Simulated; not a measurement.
# TiBr2: from a first guess to the relaxed fluorite type

First guess:

```
CELL_PARAMETERS angstrom
0.00000 2.93278 2.93278
2.93278 0.00000 2.93278
2.93278 2.93278 0.00000
ATOMIC_POSITIONS crystal
Ti 0.00000 0.00000 0.00000
Br 0.25000 0.25000 0.25000
Br 0.75000 0.75000 0.75000
```

Computed with DFT, PBE, PAW with the program's default frozen-core files, scalar-relativistic.

Cell and atoms relax within the symmetry of the start on a 12×12×12 k mesh with 0.05 eV Fermi–Dirac smearing.

The start is built from a prototype, known or not as a phase of this compound; the cutoff is 420 eV.

Q: What is the pressure of the first guess?

A: 38.5 GPa.

Q: What does it relax to?

A: a = 6.579 Å, b = 6.579 Å, c = 6.579 Å, α = 90.00°, β = 90.00°, γ = 90.00° (conventional cell), 23.73 Å³ per atom:
```
CELL_PARAMETERS angstrom
0.00000 3.28931 3.28931
3.28931 0.00000 3.28931
3.28931 3.28931 0.00000
ATOMIC_POSITIONS crystal
Ti 0.00000 0.00000 0.00000
Br 0.25000 0.25000 0.25000
Br 0.75000 0.75000 0.75000
```

Q: How much energy does the relaxation release?

A: 597 meV/atom.

The run behind this (3 atoms in its input) took 41 s on one thread (processor not recorded). The program was a development build.
